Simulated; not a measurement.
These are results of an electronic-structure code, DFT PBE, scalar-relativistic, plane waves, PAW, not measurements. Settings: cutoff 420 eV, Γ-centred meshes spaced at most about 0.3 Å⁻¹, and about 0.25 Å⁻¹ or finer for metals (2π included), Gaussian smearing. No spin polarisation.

Temperature and zero-point effects are left out.

Task: Order these relaxed structures of CaZr3N2 by energy, lowest first, with the energy over the lowest of them.
A.

```xyz
6
Lattice="7.0877 0.0000 0.0000 -3.5438 6.1381 0.0000 0.0000 0.0000 3.2882" Properties=species:S:1:pos:R:3 pbc="T T T"
Ca    0.0000    0.0000    0.0000
Zr    3.5438    0.0000    0.0000
Zr   -1.7719    3.0691    0.0000
Zr    1.7719    3.0691    0.0000
N     0.0000    4.0921    0.0000
N     3.5438    2.0460    0.0000
```

B.

```xyz
6
Lattice="3.5516 2.0505 2.8307 -3.5516 2.0505 2.8307 0.0000 -4.1010 2.8307" Properties=species:S:1:pos:R:3 pbc="T T T"
Ca    0.0000    0.0000    0.0000
Zr    0.0000    2.0505    2.8307
Zr   -1.7758   -1.0253    2.8307
Zr    1.7758   -1.0253    2.8307
N     0.0000    0.0000    6.0915
N     0.0000    0.0000    2.4005
```

C.

```xyz
6
Lattice="3.5758 0.0000 0.0000 0.0000 3.5758 0.0000 0.0000 0.0000 7.0186" Properties=species:S:1:pos:R:3 pbc="T T T"
Ca    0.0000    0.0000    0.0000
Zr    1.7879    1.7879    0.0000
Zr    0.0000    1.7879    2.5988
Zr    1.7879    0.0000    4.4198
N     0.0000    1.7879    5.0192
N     1.7879    0.0000    1.9994
```

Result: B (0 meV/atom), A (399 meV/atom), C (676 meV/atom). Forms: B R-3m; A P6/mmm; C P-4m2. Counting N atoms around Ca and Zr (those within 1.25 times the shortest such distance or 1.15 times the sum of covalent radii, 1.27 where that leaves under three; the shortest distance is added where it exceeds 1.18 times the sum of covalent radii; a slash parts the counts of unlike sites): B has Ca 2, Zr 2; A has Ca 6 from 4.1 Å, Zr 2; C has Ca 4, Zr 4/5. All come from invented guesses. The lowest form computed isn't among them: it has space group P6/mmm (No. 191), 17.0 Å³/atom and lies 120 meV/atom below the best shown.

Cells relaxed within their symmetry can be saddle points. Some structure types and database cells were kept out of the candidates from the start, so a known form may be missing.
